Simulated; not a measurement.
BeBr2 (CdCl2 type), relaxed with r2SCAN+rVV10, was run under altered settings. All numbers are computed, without spin polarisation but where a row says otherwise.

```
Be Br
1.0
     1.74279    1.00620    6.11286
    -1.74279    1.00620    6.11286
     0.00000   -2.01240    6.11286
Be Br
1 2
Direct
  0.00000 0.00000 0.00000
  0.25883 0.25883 0.25883
  0.74117 0.74117 0.74117
```

The base run's other keys:
```yaml
kpoints:
  mp_grid: { grid: [4, 4, 4] }
hamiltonian:
  xc: hse06
scf:
  occupations: { method: fixed }
  n_extra_bands: 4
```

It takes 15 iterations with 1263 plane waves at 420 eV and 13 k points, and leaves a mean stress of +0.43 GPa. The gap over this mesh is 5.165 eV.

Outcomes, with energy and stress as changes against the base:
```tsv
setting	outcome	ΔF (meV/atom)	Δ mean stress (GPa)	gap on the mesh (eV)	iterations
hamiltonian.xc: lc_wpbe	converged	–	-1.1	10.227	16
PBE hybrid, exx coeff 1.0, omega 0.5 1/Å	converged	–	-2.1	6.309	26
PBE hybrid, exx coeff 0.2, unscreened	converged	–	+0.3	5.525	13
```
A dash marks a value that wasn't obtained or can't be compared. Stress is positive in compression.

- hamiltonian.xc: lc_wpbe. The mean stress moves by -1.1 GPa and the gap on the mesh by +5.062 eV (to 10.227). It's another functional on the same cell, so totals aren't comparable.
- PBE hybrid, exx coeff 1.0, omega 0.5 1/Å. That is 100 % exact exchange, screened with ω = 0.5 1/Å, against HSE06's 25 % screened at 0.208 1/Å. The mean stress moves by -2.1 GPa and the gap on the mesh by +1.145 eV (to 6.309). Totals of different functionals aren't comparable.
- PBE hybrid, exx coeff 0.2, unscreened. That is 20 % exact exchange, at all ranges, against HSE06's 25 % screened at 0.208 1/Å. The mean stress moves by +0.3 GPa and the gap on the mesh by +0.361 eV (to 5.525). Totals of different functionals aren't comparable.

The runs are scalar-relativistic, without spin-orbit coupling.

The program warns that its thresholds are loose for a hybrid's stress.

The meshes of the hybrids are coarse, so their gaps aren't converged to the digits shown.

Cost: 4 timed runs behind this (inputs of 3 atoms) took 55 to 84 s of wall time each, on 4 threads (processor not recorded). Among them: HSE06 single point, 68 s. Launch command: `dft run input.yaml --threads 4 --pin off --max-ram 3686MiB --backend cpu --events-out ev --progress --plain --runs-dir out`. The program was a development build.
